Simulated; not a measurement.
YSc3O6: phonons across the zone

The calculation used DFT PBE, scalar-relativistic, plane waves, PAW. Plane waves to 420 eV; Γ-centred k mesh 8×8×2; fixed occupations. No spin polarisation. Phonons by linear response, acoustic sum rule imposed.

Equilibrium structure at this level:
```
CELL_PARAMETERS angstrom
3.20951 -1.64248 -0.00867
3.20951 1.64248 -0.00867
-1.04641 0.00000 11.41578
ATOMIC_POSITIONS crystal
Y 0.64933 0.64933 0.12004
Sc 0.63444 0.63444 0.62484
Sc 0.35791 0.35791 0.86070
Sc 0.36864 0.36864 0.37568
O 0.66354 0.66354 0.82065
O 0.67761 0.67761 0.33560
O 0.33050 0.33050 0.67550
O 0.34395 0.34395 0.18621
O 0.97722 0.97722 0.99364
O 0.00257 0.00257 0.50715
```

It was reached by relaxing an invented guess, and it needn't be the stable form of this composition.

Force constants from linear response on a 4×4×1 q mesh.

Task: Is the structure dynamically stable on the q mesh?

Result: No: at q = (-0.500, -0.500, 0.000) a mode is imaginary, 74i cm⁻¹.

Task: Give the frequencies (cm⁻¹) at the zone-boundary points of high symmetry (interpolated where a point lies off the q mesh).

Result:
```csv
point,q,frequencies
C,-0.316 0.316 0.000,42i 100 145 164 172 182 193 229 246 269 276 302 324 333 345 352 356 367 379 384 398 413 424 442 509 534 562 581 587 598
C2,0.316 0.684 0.000,42i 100 145 164 172 182 193 229 246 269 276 302 324 333 345 352 356 367 379 384 398 413 424 442 509 534 562 581 587 598
Y2,0.500 0.500 0.000,74i 92 102 117 120 176 177 204 208 251 255 263 289 322 326 341 352 353 383 385 414 428 442 452 472 483 591 608 635 642
M2,0.500 0.500 -0.500,77i 90 100 122 125 177 185 204 223 228 255 264 289 312 321 338 353 364 385 388 421 427 442 446 471 483 595 603 636 642
D,0.313 0.687 -0.500,43 95 124 166 175 189 203 215 242 253 288 316 318 330 346 350 357 369 374 390 400 414 420 442 510 534 562 582 585 597
D2,-0.313 0.313 -0.500,43 95 124 166 175 189 203 215 242 253 288 316 318 330 346 350 357 369 374 390 400 414 420 442 510 534 562 582 585 597
A,0.000 0.000 -0.500,45 54 54 65 94 108 140 156 165 181 207 223 231 253 279 297 404 431 445 446 457 485 486 488 518 529 542 545 583 610
L2,0.000 0.500 -0.500,63 97 122 160 174 178 200 204 227 240 260 266 307 314 332 344 362 394 402 407 418 424 448 466 499 527 549 566 589 598
V2,0.000 0.500 0.000,38 113 135 158 167 174 192 210 215 242 260 273 304 315 349 350 355 379 405 409 416 424 449 466 500 527 549 570 583 599
```

Time and hardware: the PBE phonon run behind this needed 67 min of wall time on 4 threads of Intel Xeon at 2.7 GHz, with a peak memory of 2.3 GiB. Launch command: `dft run input.yaml --threads 4 --pin off --max-ram 8192MiB --backend cpu --events-out ev --progress --plain --runs-dir out`. The host was shared with other jobs. The program was a development build.
